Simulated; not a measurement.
# Energy ranking of TeMoS₄ structures

The calculation used an electronic-structure code, DFT PBE, scalar-relativistic, plane waves, PAW. Settings: cutoff 420 eV, Γ-centred meshes spaced at most about 0.3 Å⁻¹, and about 0.25 Å⁻¹ or finer for metals (2π included), Gaussian smearing. Spin is collinear in cells that carry moments; the others ran without spin or lost their moments.

The zero of energy is the elements' standard structures at the same level; no fitted shifts are applied.

Temperature and zero-point effects are left out. Larger cells and other orderings weren't all tried, so the list isn't exhaustive. Weakly bound directions are ill-defined at this level, which has no dispersion term (F-43m at 37.5 Å³/atom), and this can change margins and order among such cells. Spin–orbit coupling, which can matter for Te, is left out. The reference forms of S and Te are held partly by dispersion forces, which this level lacks. Another magnetic order may lie lower.

Invented guesses were relaxed alike, and ends that match in structure, energy and magnetic state were merged. ΔE counts from the first row. Coordination counts S atoms around Mo and Te (those within 1.25 times the shortest such distance or 1.15 times the sum of covalent radii, 1.27 where that leaves under three; a plus sign parts nearer from farther groups; the shortest distance is added where it exceeds 1.18 times the sum of covalent radii). The ends were matched against large subsets of the Crystallography Open Database and the Materials Project, so a missing match doesn't prove that a structure is unreported.

```
#          reached from  type and space group  atoms  Å³/atom                        coordination  ΔE (meV/atom)  gap on mesh (eV)                                            moments  in databases
1           random cell      P6/mmm (No. 191)      6     27.0                        Te 2, Mo 2+6              0              0.00                                               none      no match
2  MgInCu4 type (F-43m)       F-43m (No. 216)      6     17.9  Te 12 from 3.1 Å, Mo 12 from 3.1 Å            978              0.00     opposed, unequal moments (Mo +2.1, Te -0.3 μB)      no match
3   RbClO4 type (F-43m)       F-43m (No. 216)      6     37.5              Te 4, Mo 12 from 4.0 Å           1175              0.00  parallel, 4.5 μB, with smaller opposite ones on S      no match
```

The lowest: Space group P6/mmm (No. 191), hexagonal, a = 4.427 Å, c = 9.547 Å. Te is surrounded by 2 S at 2.46 Å; Mo has 2 S at 2.32 Å and 6 S at 2.56 Å; around S on a site of symmetry 6mm lie 1 Mo at 2.32 Å and 1 Te at 2.46 Å; around S on a site of symmetry -6m2 lie 3 S at 2.56 Å and 3 Mo at 2.56 Å. Its energy over the elements is +0.19 eV/atom. A positive value: parting into the elements would lower its energy. An observed structure of this formula, if there is one, may be missing.

```cif
data_structure
_symmetry_space_group_name_H-M 'P6/mmm'
_symmetry_Int_Tables_number 191
_cell_length_a 4.4269
_cell_length_b 4.4269
_cell_length_c 9.5469
_cell_angle_alpha 90.000
_cell_angle_beta 90.000
_cell_angle_gamma 120.000
_cell_volume 162.03
loop_
_atom_site_label
_atom_site_type_symbol
_atom_site_symmetry_multiplicity
_atom_site_Wyckoff_symbol
_atom_site_fract_x
_atom_site_fract_y
_atom_site_fract_z
_atom_site_occupancy
Te1 Te 1 b 0.00000 0.00000 0.50000 1
Mo1 Mo 1 a 0.00000 0.00000 0.00000 1
S1 S 2 e 0.00000 0.00000 0.24251 1
S2 S 2 c 0.33333 0.66667 0.00000 1
```

The second: Space group F-43m (No. 216), cubic, a = 7.542 Å. Around Mo lie 12 S at 3.12 Å and 4 Te at 3.27 Å; Te is surrounded by 12 S at 3.14 Å and 4 Mo at 3.27 Å; around S lie 3 S at 2.57 Å, 3 S at 2.76 Å, 3 Mo at 3.12 Å and 3 Te at 3.14 Å. Counting S atoms around Mo and Te, the first has Te 2, Mo 2+6 and the second has Te 12 from 3.1 Å, Mo 12 from 3.1 Å. Cells relaxed within their symmetry can be saddle points.

```cif
data_structure
_symmetry_space_group_name_H-M 'P 1'
_symmetry_Int_Tables_number 1
_cell_length_a 5.3333
_cell_length_b 5.3333
_cell_length_c 5.3333
_cell_angle_alpha 60.000
_cell_angle_beta 60.000
_cell_angle_gamma 60.000
_cell_volume 107.27
loop_
_atom_site_label
_atom_site_type_symbol
_atom_site_fract_x
_atom_site_fract_y
_atom_site_fract_z
_atom_site_occupancy
Mo1 Mo 0.00000 0.00000 0.00000 1
Te1 Te 0.75000 0.75000 0.75000 1
S1 S 0.37051 0.88848 0.37051 1
S2 S 0.37051 0.37051 0.88848 1
S3 S 0.37051 0.37051 0.37051 1
S4 S 0.88848 0.37051 0.37051 1
```

Some types were kept out of the candidates beforehand, so the set may lack a known form.
